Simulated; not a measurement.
# A trial form of HfTi2Ge3

Computed with DFT PBE, scalar-relativistic, plane waves, PAW. Cutoff 420 eV, Gaussian smearing, Γ-centred meshes. Cell and atoms relax first on a coarse mesh, the cell is then made exact in the group found at 0.06 to 0.08 Å, and last on a converged mesh; the steps can't lower the symmetry of their start. No spin polarisation.

This trial cell of HfTi2Ge3 was written down by chemical analogy (Cmcm, No. 63). Its size is a guess.

```
Hf Ti Ge
1.0
     5.58000   -4.87500    0.00000
     5.58000    4.87500    0.00000
     0.00000    0.00000    3.70000
Hf Ti Ge
2 4 6
Direct
  0.14000 0.86000 0.25000
  0.86000 0.14000 0.75000
  0.47330 0.19330 0.25000
  0.19330 0.47330 0.75000
  0.52670 0.80670 0.75000
  0.80670 0.52670 0.25000
  0.43000 0.57000 0.25000
  0.57000 0.43000 0.75000
  0.23670 0.09670 0.75000
  0.09670 0.23670 0.25000
  0.76330 0.90330 0.25000
  0.90330 0.76330 0.75000
```

The zero of energy is the elements' standard structures at the same level; no fitted shifts are applied.

Question: Describe the relaxed structure.

Answer: The symmetry stays Cmcm (No. 63). The volume per atom grows by 1.4 %, from 16.8 to 17.0 Å³. The shortest distance goes from 2.30 Å (Ge–Ge) to 2.56 Å (Ge–Ge). Conventional cell: a = 11.034 Å, b = 9.807 Å, c = 3.771 Å. Around Hf lie 5 Ge at 2.66–2.74 Å, 2 Ge at 3.01 Å, 2 Hf at 3.33 Å and 4 Ti at 3.39 Å; Ti is surrounded by 5 Ge at 2.60–2.66 Å, 2 Ge at 2.88–2.90 Å, 4 Ti at 3.33–3.43 Å and 2 Hf at 3.39 Å; around Ge on a site of symmetry m2m lie 2 Ge at 2.56 Å, 1 Hf at 2.66 Å, 4 Ti at 2.66 Å and 2 Ti at 2.88 Å; Ge on a site of symmetry m has 3 Ti at 2.60–2.62 Å, 2 Ge at 2.65 Å, 2 Hf at 2.74 Å, 1 Ti at 2.90 Å and 1 Hf at 3.01 Å.

```cif
data_structure
_symmetry_space_group_name_H-M 'P 1'
_symmetry_Int_Tables_number 1
_cell_length_a 7.3812
_cell_length_b 7.3812
_cell_length_c 3.7709
_cell_angle_alpha 90.000
_cell_angle_beta 90.000
_cell_angle_gamma 83.258
_cell_volume 204.03
loop_
_atom_site_label
_atom_site_type_symbol
_atom_site_fract_x
_atom_site_fract_y
_atom_site_fract_z
_atom_site_occupancy
Hf1 Hf 0.14017 0.85983 0.25000 1
Hf2 Hf 0.85983 0.14017 0.75000 1
Ti1 Ti 0.47612 0.19575 0.25000 1
Ti2 Ti 0.19575 0.47612 0.75000 1
Ti3 Ti 0.52388 0.80425 0.75000 1
Ti4 Ti 0.80425 0.52388 0.25000 1
Ge1 Ge 0.41151 0.58849 0.25000 1
Ge2 Ge 0.58849 0.41151 0.75000 1
Ge3 Ge 0.27021 0.08086 0.75000 1
Ge4 Ge 0.08086 0.27021 0.25000 1
Ge5 Ge 0.72979 0.91914 0.25000 1
Ge6 Ge 0.91914 0.72979 0.75000 1
```

Question: Give its energy and gap.

Answer: The formation energy is −0.59 eV/atom. The gap on the 4×4×8 mesh of the 12-atom cell is 0 eV (a metal).

Whether it is stable depends on the other phases of the system, which aren't compared here.

The last run used Gaussian smearing of 0.10 eV. These runs have no spin–orbit coupling, which can matter for Hf. A structure relaxed within its symmetry needn't be a true minimum.

Wall-clock times with 12 atoms in the input, where recorded: PBE single point, 1.8 min; PBE cell relaxation (2 runs), 1.9 to 4.5 min each. They ran on one thread of Intel Xeon Platinum 8375C (Ice Lake). Launch command: `dft run input.yaml --threads 1 --pin off --max-ram 2560MiB --backend cpu --events-out ev --progress --plain --runs-dir out`. Each time covers all that its run computed. The hosts were shared, and the program was a development build.
